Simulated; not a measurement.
# A trial form of Mg3ZnO4

All numbers below come from DFT PBE, scalar-relativistic, plane waves, PAW. Cutoff 420 eV, Gaussian smearing, Γ-centred meshes. Cell and atoms relax first on a coarse mesh, the cell is then made exact in the group found at 0.06 to 0.08 Å, and last on a converged mesh; the steps can't lower the symmetry of their start. No spin polarisation.

This trial cell of Mg3ZnO4 was written down by chemical analogy (I4/mmm, No. 139). Its size is a guess.

```
CELL_PARAMETERS angstrom
-2.21654 2.21654 4.43308
2.21654 -2.21654 4.43308
2.21654 2.21654 -4.43308
ATOMIC_POSITIONS crystal
Mg 0.50000 0.50000 0.00000
Mg 0.25000 0.75000 0.50000
Mg 0.75000 0.25000 0.50000
Zn 0.00000 0.00000 0.00000
O 0.75000 0.75000 0.00000
O 0.25000 0.25000 0.00000
O 0.00000 0.50000 0.50000
O 0.50000 0.00000 0.50000
```

Formation energies are uncorrected and refer to the elements' standard structures at the same level (O₂ as a molecule).

Question: What does it relax into?

Answer: The symmetry stays I4/mmm (No. 139). The volume per atom shrinks by 10.4 %, from 10.9 to 9.8 Å³. The shortest distance goes from 2.22 Å (Mg–O and Zn–O) to 2.10 Å (Mg–O). Conventional cell: a = 4.271 Å, c = 8.563 Å. Mg on a site of symmetry 4/mmm is surrounded by 6 O at 2.10–2.14 Å; Mg on a site of symmetry -4m2 has 6 O at 2.14 Å; Zn is surrounded by 6 O at 2.14–2.18 Å; around O on a site of symmetry 4mm lie 5 Mg at 2.10–2.14 Å and 1 Zn at 2.18 Å; around O on a site of symmetry mmm lie 2 Zn at 2.14 Å and 4 Mg at 2.14 Å.

Space group I4/mmm (No. 139). a = 4.271 Å, b = 4.271 Å, c = 8.563 Å, α = 90.00°, β = 90.00°, γ = 90.00°
| atom | site | symmetry | x | y | z |
| --- | --- | --- | --- | --- | --- |
| Mg | 2b | 4/mmm | 0.5000 | 0.5000 | 0.0000 |
| Mg | 4d | -4m2 | 0.5000 | 0.0000 | 0.2500 |
| Zn | 2a | 4/mmm | 0.0000 | 0.0000 | 0.0000 |
| O | 4e | 4mm | 0.5000 | 0.5000 | 0.2453 |
| O | 4c | mmm. | 0.5000 | 0.0000 | 0.0000 |

Question: Give its energy and gap.

Answer:

| Property | Result |
| --- | --- |
| Formation energy | −2.337 eV/atom |
| Gap on the 10×10×10 mesh of the 8-atom cell | 2.37 eV |

It lies below the elements, which doesn't yet make it stable against other compounds or structures.

The last run used Gaussian smearing of 0.02 eV. Kohn–Sham gaps at this level usually fall short of measured ones. A later test with randomly moved atoms came back to the same energy, though modes that don't fit the test's cell weren't probed.

Time and hardware: of two of the runs behind this (PBE cell relaxation; inputs of 8 atoms), the shorter needed 19 s of wall time and the longer 93 s, on one thread of Intel Xeon at 2.7 GHz. Launch command: `dft run input.yaml --threads 1 --pin off --max-ram 2560MiB --backend cpu --events-out ev --progress --plain --runs-dir out`. The hosts were shared, so the times are rough. The program was a development build.
